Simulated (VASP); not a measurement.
Wanted: the native input for a VASP 6.6.1 run.

```
Task                   : relaxation of the atoms
Functional             : PBEsol
Potentials or basis    : VASP PAW PBE potentials, release 64 (C)
Cutoff                 : 450 eV
k mesh                 : 2 × 2 × 2
Occupations            : fermi-dirac, width 0.05 eV
Spin                   : no spin polarisation
Further INCAR settings : ALGO = Fast; EDIFF = 1e-06; IBRION = 2; EDIFFG = -0.005; NSW = 60
```

The structure of C (a cell with a defect) lies in POSCAR:

```
C
1.0
    7.1120000000      0.0000000000      0.0000000000
    0.0000000000      7.1120000000      0.0000000000
    0.0000000000      0.0000000000      7.1120000000
C
63
Direct
    0.7500000000      0.2500000000      0.0000000000
    0.7500000000      0.0000000000      0.2500000000
    0.0000000000      0.0000000000      0.0000000000
    0.2500000000      0.2500000000      0.0000000000
    0.5000000000      0.5000000000      0.0000000000
    0.7500000000      0.7500000000      0.0000000000
    0.2500000000      0.0000000000      0.2500000000
    0.5000000000      0.2500000000      0.2500000000
    0.7500000000      0.5000000000      0.2500000000
    0.5000000000      0.0000000000      0.5000000000
    0.7500000000      0.2500000000      0.5000000000
    0.7500000000      0.0000000000      0.7500000000
    0.0000000000      0.5000000000      0.0000000000
    0.2500000000      0.7500000000      0.0000000000
    0.0000000000      0.2500000000      0.2500000000
    0.2500000000      0.5000000000      0.2500000000
    0.5000000000      0.7500000000      0.2500000000
    0.0000000000      0.0000000000      0.5000000000
    0.2500000000      0.2500000000      0.5000000000
    0.5000000000      0.5000000000      0.5000000000
    0.7500000000      0.7500000000      0.5000000000
    0.2500000000      0.0000000000      0.7500000000
    0.5000000000      0.2500000000      0.7500000000
    0.7500000000      0.5000000000      0.7500000000
    0.0000000000      0.7500000000      0.2500000000
    0.0000000000      0.5000000000      0.5000000000
    0.2500000000      0.7500000000      0.5000000000
    0.0000000000      0.2500000000      0.7500000000
    0.2500000000      0.5000000000      0.7500000000
    0.5000000000      0.7500000000      0.7500000000
    0.0000000000      0.7500000000      0.7500000000
    0.6250000000      0.1250000000      0.1250000000
    0.8750000000      0.3750000000      0.1250000000
    0.8750000000      0.1250000000      0.3750000000
    0.1250000000      0.1250000000      0.1250000000
    0.3750000000      0.3750000000      0.1250000000
    0.6250000000      0.6250000000      0.1250000000
    0.8750000000      0.8750000000      0.1250000000
    0.3750000000      0.1250000000      0.3750000000
    0.6250000000      0.3750000000      0.3750000000
    0.8750000000      0.6250000000      0.3750000000
    0.6250000000      0.1250000000      0.6250000000
    0.8750000000      0.3750000000      0.6250000000
    0.8750000000      0.1250000000      0.8750000000
    0.1250000000      0.6250000000      0.1250000000
    0.3750000000      0.8750000000      0.1250000000
    0.1250000000      0.3750000000      0.3750000000
    0.3750000000      0.6250000000      0.3750000000
    0.6250000000      0.8750000000      0.3750000000
    0.1250000000      0.1250000000      0.6250000000
    0.3750000000      0.3750000000      0.6250000000
    0.6250000000      0.6250000000      0.6250000000
    0.8750000000      0.8750000000      0.6250000000
    0.3750000000      0.1250000000      0.8750000000
    0.6250000000      0.3750000000      0.8750000000
    0.8750000000      0.6250000000      0.8750000000
    0.1250000000      0.8750000000      0.3750000000
    0.1250000000      0.6250000000      0.6250000000
    0.3750000000      0.8750000000      0.6250000000
    0.1250000000      0.3750000000      0.8750000000
    0.3750000000      0.6250000000      0.8750000000
    0.5625000000      0.9375000000      0.9375000000
    0.1250000000      0.8750000000      0.8750000000
```

The cell was built by a generator and needn't be a form met in nature.

One way to write it, as run:

INCAR

```
SYSTEM = C
ALGO = Fast
EDIFF = 1E-6
EDIFFG = -0.005
ENCUT = 450
GGA = PS
IBRION = 2
ISIF = 2
ISMEAR = -1
LASPH = .True.
LCHARG = .False.
LREAL = .False.
LWAVE = .False.
NELM = 100
NSW = 60
PREC = Accurate
SIGMA = 0.05
```

KPOINTS

```
k-points
0
Gamma
  2 2 2
  0 0 0
```

Potentials or basis: VASP PAW PBE potentials, release 64 (C).

Run with:

```sh
$ cat potpaw_PBE.64/C/POTCAR > POTCAR
$ mpirun -np 1 vasp_std > vasp.out
```

Results of the run:

```yaml
Energy_gained_by_relaxing: 16.0 meV/atom
Ionic_steps: 15
Largest_force_after_relaxing: 0.004 eV/Å
Band_gap_on_the_k_mesh: none (metal or under the smearing width)
```

Caveat: the k mesh is coarse (spacing up to 0.44 Å⁻¹), so the values aren't converged; the PAW data sets were made with another functional, which shifts forces and pressure a little.

Run time: 42 min on 1 thread of Intel(R) Xeon(R) Platinum 8488C (Sapphire Rapids) (shared host), peak memory 0.42 GiB.
